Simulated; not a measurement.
An input:

```yaml
crystal:
  lattice:
    - [1.7754917654, 0.0, 0.0]
    - [0.0, 1.7754917654, 0.0]
    - [0.0, 0.0, 1.7754917654]
  atoms:
    - { symbol: C, position: [0.0, 0.0, 0.0] }
hamiltonian:
  xc: revpbe
  pseudopotentials:
    kind: paw
    paw:
      C: "pseudopotentials/C.paw"
basis:
  ecutwfc: 420
  fft_grid_basis: typed
kpoints:
  mp_grid: { grid: [29, 29, 29], shift: [0, 0, 0] }
magnetization:
  spin_polarized: false
scf:
  occupations: { method: fermi_dirac, width: 0.1 }
```

Terminal output

```
Engine: dft, x86_64-unknown-linux-gnu
Pseudopotentials: kind: paw
Pseudopotential: C, paw, valence charge 4, recommended cutoff 420 eV (normal) 
Functional definition: revPBE
  parameter kappa = 1.245
  parameter beta = 0.06672455060314922
  exchange = pbe_x(kappa = kappa, mu = beta*pi^2/3)
  correlation = pbe_c(beta = beta)
Crystal: 1 atoms, lattice volume = 5.597 Å³
Basis set: ecut = 420 eV, 93 PW (Γ)
Bands: 6, of which v1, the nominal top of the filled ones, is band 2 counted from 1 (1 counted from 0)
Symmetry: 48 space group operations
Space group: Pm-3m (ITA 221), of the structure as read, at distance tolerance 1.8e-5 Å
k-points: 680 of 24389
Non-local potential: C, projectors of the file, l = 0: 2, l = 1: 2, l = 2: 1
PAW form: soft (Blöchl's): semilocal exchange-correlation on the pseudo side does not see the compensation charge
PAW frozen core: C, regenerated for the run's functional, and the local potential with it (the file was generated under x = pbe(κ = 0.804, μ = 0.2195149727645171), c = pbe(β = 0.06672455060314922))
PAW one-centre angular grid: C, 110 points (default); XC on 64 Gauss nodes
Initial density: superposition of atomic densities (neutral atoms: chi_scale 0, normalization atom), corrected by the library's trained network
Initial wavefunctions: pseudopotential atomic-orbital guess
Functional: x = revpbe(κ = 1.245, μ = 0.2195149727645171), c = pbe(β = 0.06672455060314922)
SCF iter   1: F=—  HF=-249.094232 eV  |F-HF|=—  |Δ(HF+E_count)|=         —  Δρ=6.26e-3  dr2=5.09e-4  ethr=1.77e-3  ⟨swp⟩=5.0  Hψ=31879  notcnv=0
SCF iter   2: F=—  HF=-249.094651 eV  |F-HF|=—  |Δ(HF+E_count)|=   4.19e-4  Δρ=3.16e-3  dr2=1.15e-4  ethr=1.27e-5  ⟨swp⟩=1.0  Hψ=9553  notcnv=0
SCF iter   3: F=—  HF=-249.094846 eV  |F-HF|=—  |Δ(HF+E_count)|=   1.95e-4  Δρ=2.00e-4  dr2=6.60e-7  ethr=2.88e-6  ⟨swp⟩=2.0  Hψ=5380  notcnv=0
SCF iter   4: F=—  HF=-249.094847 eV  |F-HF|=—  |Δ(HF+E_count)|=   5.45e-7  Δρ=2.48e-5  dr2=1.97e-8  ethr=1.65e-8  ⟨swp⟩=2.0  Hψ=5387  notcnv=0
iter 5 did not close the SCF: its close was put off for the readings that it lacked (scf_convergence_deferred on its scf_iter line)
SCF iter   5: F=-249.094847 eV  HF=-249.094847 eV  |F-HF|=2.29e-10  |Δ(HF+E_count)|=   1.09e-8  Δρ=4.40e-6  dr2=7.39e-10  ethr=4.91e-10  ⟨swp⟩=2.2  Hψ=5395  notcnv=0
SCF iter   6: F=-249.094847 eV  HF=-249.094847 eV  |F-HF|=7.08e-12  |Δ(HF+E_count)|=  1.68e-10  Δρ=7.61e-7  dr2=2.23e-11  ethr=1.85e-11  ⟨swp⟩=1.0  Hψ=11162  notcnv=0
SCF 1 converged in 6 iterations: F = -249.094847 eV  dr2 = 2.23e-11
SCF converged after 6 iterations
Free energy (F): -249.094847 eV
Harris-Foulkes:  -249.094847 eV  (|F-HF|=7.08e-12)
Internal energy: -249.085027 eV  (E = F + TS)
E sigma→0 (E₀):  -249.089937 eV
Entropy (-TS):   -0.009820 eV (-9.820 meV/atom)
Fermi energy:    14.537002 eV
--- Per-component energies (eV) ---
  E_band       = 23.301744
  E_kinetic    = 87.001462
  E_local      = -37.211533  (includes V_loc(G=0)·N_el)
  E_nonlocal   = 26.392869
  E_hartree    = 5.842670
  E_xc         = -47.821837
  E_vxc        = -59.336022  (∫ρ·V_xc dr)
  E_paw        = -99.187928  (= ΣΔE_a)
  E_vpaw       = -5.230398  (= ΣTr[D̂ρ^β])
  E_aug_tail   = 0.000004  (compensation charges beyond the density's cutoff)
  E_ewald      = -184.089067
  E_core_change = -0.011667  (= ΣΔE_core)
  E_smearing   = -0.009820  (= −TS)
  E_closure    = 0.000000  (closes the sum)
  Σ components = -249.094847   (vs F -249.094847, Δ=0.00e0)
```

Launched by

```sh
dft run input.yaml --threads 2 --pin off --max-ram 5120MiB --backend cpu --events-out ev --progress --plain --runs-dir out
```

On 2 threads of AMD EPYC 9R45 (Zen 5) (shared host) this took about 0.68 s of wall time and 1.1 s of CPU time.
